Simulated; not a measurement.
Level of theory: DFT PBE, scalar-relativistic, plane waves, PAW. All cells share a 420 eV cutoff and Γ-centred k meshes spaced at most about 0.3 Å⁻¹ (about 0.25 or finer for metals, 2π included). No spin polarisation.

Each guess is relaxed in cell and atoms at zero pressure, on a coarse mesh first where it starts far from rest and then on a converged one. The steps can't lower the symmetry of the start, but it can rise. Energies are static (0 K, no zero-point motion).

Two unrelaxed guesses for Hf4Cl:

A.

```
Hf Cl
1.0
     4.76112    0.00000    0.00000
     0.00000    4.76112    0.00000
     0.00000    0.00000    4.76112
Hf Cl
4 1
Direct
  0.00000 0.50000 0.50000
  0.50000 0.00000 0.50000
  0.50000 0.50000 0.00000
  0.50000 0.50000 0.50000
  0.00000 0.00000 0.00000
```

B.

```
Hf Cl
1.0
     0.00000    4.10093    4.10093
     4.10093    0.00000    4.10093
     4.10093    4.10093    0.00000
Hf Cl
8 2
Direct
  0.74279 0.25721 0.25721
  0.25721 0.74279 0.74279
  0.25721 0.74279 0.25721
  0.74279 0.25721 0.74279
  0.25721 0.25721 0.74279
  0.74279 0.74279 0.25721
  0.25000 0.25000 0.25000
  0.75000 0.75000 0.75000
  0.50000 0.50000 0.50000
  0.00000 0.00000 0.00000
```

Question: Where do they end, and which end is lower?

Answer: B ends lower, by 1.26 eV/atom. A: Pm-3m at 21.6 Å³/atom → Pm-3m at 29.0 Å³/atom; B: Fm-3m at 13.8 Å³/atom → Pm-3m at 21.6 Å³/atom. Counting Hf atoms around Cl (those within 1.25 times the shortest such distance or 1.15 times the sum of covalent radii; a plus sign parts nearer from farther groups; the shortest distance is added where it is long for a bond), the end of A has Cl 12+8 from 3.7 Å and the end of B has Cl 6. End of A. Conventional cell: a = 5.254 Å. Hf on a site of symmetry 4/mmm is surrounded by 2 Hf at 2.63 Å, 4 Cl at 3.71 Å and 8 Hf at 3.71 Å; Hf on a site of symmetry m-3m has 6 Hf at 2.63 Å; Cl is surrounded by 12 Hf at 3.71 Å and 8 Hf at 4.55 Å. End of B. Conventional cell: a = 4.764 Å. Around Hf on a site of symmetry 4/mmm lie 2 Cl at 2.38 Å and 12 Hf at 3.37 Å; Hf on a site of symmetry m-3m has 12 Hf at 3.37 Å; Cl is surrounded by 6 Hf at 2.38 Å.

Ends held by symmetry can be saddle points. These runs have no spin–orbit coupling, which can matter for Hf. A magnetic state wasn't ruled out in cells without spin, among them Pm-3m at 21.6 Å³/atom, Pm-3m at 29.0 Å³/atom.
